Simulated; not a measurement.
Theory: DFT PBE, scalar-relativistic, plane waves, PAW. Settings of the last relaxation (3-atom cell): 420 eV, 10×10×10 k points, Gaussian smearing of 0.10 eV, collinear spin.

Energies over the elements count from the elements' standard structures at the same level (Cl₂ as a molecule), with no fitted energy shifts.

**Question.** Propose a candidate for a tetragonal metal made of Cl and Ni, with a formation energy near −0.26 eV/atom, a density near 2.3 g/cm³ and a net moment near 0.4 μB per atom, in a cell of 3 atoms. Its symmetry should be P4/mmm (No. 123).

**Answer.** NiCl2, space group P4/mmm (No. 123). Ni is surrounded by 4 Cl at 2.23 Å; around Cl lie 2 Ni at 2.23 Å.

```yaml
crystal:
  lattice:
    - [4.46320, 0.00000, 0.00000]
    - [0.00000, 4.46320, 0.00000]
    - [0.00000, 0.00000, 4.77751]
  atoms:
    - { symbol: Ni, position: [0.00000, 0.00000, 0.50000] }
    - { symbol: Cl, position: [0.00000, 0.50000, 0.50000] }
    - { symbol: Cl, position: [0.50000, 0.00000, 0.50000] }
```

| Property | Result |
| --- | --- |
| Volume per atom | 31.7 Å³ |
| Density | 2.3 g/cm³ |
| Formation energy | −0.26 eV/atom |
| Gap on the 10×10×10 mesh of the 3-atom cell | 0 eV (a metal) |
| Net moment per atom | 0.37 μB |
| Moment by site | Ni 0.9 μB |

The cell was found from a structure generator's guess, not taken from experiment. The answer needn't be unique; the calculation gave this one.

No dispersion correction is applied, so the spacing and binding between layers, chains or molecules are poorly described. In such compounds of Ni a zero gap at this level may well be an artefact, since no Hubbard U is applied. Another magnetic order may lie lower. Symmetry constrained the relaxation, so the result can be a saddle point. Site moments count only spheres around the atoms; the net moment includes the space between them.

Wall time of the runs with 3 atoms in the input, where recorded: PBE single point, 5.5 s; PBE cell relaxation (2 runs), 37 s to 4.4 min each. They ran on one thread of Intel Xeon at 2.8 GHz (Skylake/Cascade Lake). Launch command: `dft run input.yaml --threads 1 --pin off --max-ram 2560MiB --backend cpu --events-out ev --progress --plain --runs-dir out`. Each time covers all that its run computed. The hosts were shared, so the times are rough. The program was a development build.
